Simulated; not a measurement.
## Ga started on a Ge site in diamond Ge, 128 atoms, charge +1

All numbers come from an electronic-structure code (PAW, plane waves, no spin–orbit coupling) at the single k point (¼, ¼, ¼) without its symmetry partners. The atoms were relaxed with PBEsol in a fixed cell; other functionals are single points on those atoms unless said otherwise. The valence top and gap of the host come from its small cell on a dense mesh, with the band extrema sought between the mesh points, lined up by the mean potential, PBEsol gap 0.00 eV, r²SCAN gap 0.35 eV. The charge correction uses an assumed dielectric constant of 16.0.

Cell: a = 16.053 Å, b = 16.053 Å, c = 16.053 Å, α = 60.00°, β = 60.00°, γ = 60.00°.

Nearest atoms after relaxation, from the placed atom (for vacancies from the middle of the vacant sites): Ge at 2.42 Å, Ge at 2.42 Å, Ge at 2.43 Å, Ge at 2.44 Å.

Chemical potentials μ are those of reference phases of the elements at zero temperature by the same functional (the usual solids, diamond for C, grey Sn, and the molecules H2, N2, O2, F2, Cl2, Br2 and S8).

```
functional  E(defect) − E(host) − Σ nμ + q·E_VBM (eV)  monopole (eV)  alignment (eV)  formation energy at E_F = VBM (eV)  moment (μB)              wall time, shared host
    PBEsol                                       0.08           0.09           -0.06                                0.11  0 (no spin)  8.8 s on NVIDIA GB200 (relaxation)
```

**Question.** Estimate the formation energy and moment that r²SCAN gives on these atoms.

**Answer.** 0.12 eV at E_F = VBM (0.09 eV before the monopole term 0.09 eV and the alignment -0.06 eV), moment 0 (no spin).

r²SCAN one-electron levels near the gap (the ten most localised at most), from the host's valence top, not corrected for the charge's images:

```csv
level (eV),spin,filling,atoms sharing it,element of the atom with most weight
-0.04,both,1.86,120.5,spread
0.01,both,0.14,119.6,spread
0.53,both,0.00,124.8,spread
```

The charge may sit partly in a band of the host, at the cell's one k point and not at the band edge; then the formation energy is too high and the charge correction doesn't apply as it stands.

The runs had no spin polarisation though PBEsol leaves holes or close levels at the Fermi level; a state of higher spin may be lower.

One k point and a cell of this size can leave errors of several tenths of an eV in such numbers.
